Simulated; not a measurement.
Two states of CuF₂

```xyz
6
Lattice="4.7216 0.0000 0.0000 0.0000 4.7216 0.0000 0.0000 0.0000 3.1037" Properties=species:S:1:pos:R:3 pbc="T T T"
Cu    0.0000    0.0000    0.0000
Cu    2.3608    2.3608    1.5519
F     1.4354    1.4354    0.0000
F     3.2862    3.2862    0.0000
F     3.7961    0.9254    1.5519
F     0.9254    3.7961    1.5519
```

The numbers come from plane-wave PAW DFT: PBE, with U_eff = 4.87 eV on Cu d (all-electron-ortho-atomic projectors), 420 eV, 5×5×8 Γ-centred k points, fermi-dirac occupations (width 0.0204 eV). Nothing was relaxed.

State A: Cu1 up, Cu2 up (collinear spin). State B: Cu1 down, Cu2 up (collinear spin).

Task: Which state is lower, and how do they differ?

Result: State B is lower by 3.6 meV an atom at zero smearing.

| state | free energy (meV/atom) | largest moment in a small sphere (μB) | net moment (μB/cell) | gap on mesh (eV) | pressure (GPa) | largest force (eV/Å) |
| --- | --- | --- | --- | --- | --- | --- |
| A | 3.6 | 0.82 | 2.00 | 1.07 | 3.7 | 1.06 |
| B | 0.0 | 0.80 | 0.00 | 1.56 | 3.5 | 1.09 |

Origin: a known structure type with other elements, at an estimated volume, so it need not be a known compound. Caveats: an odd or shifted mesh can miss the band edges, so this level's true gap may be smaller.

Cost: of two timed runs behind this (inputs of 6 atoms), the shorter took 2.9 min of wall time and the longer 3.6 min, on one thread (processor not recorded). The program was a development build.
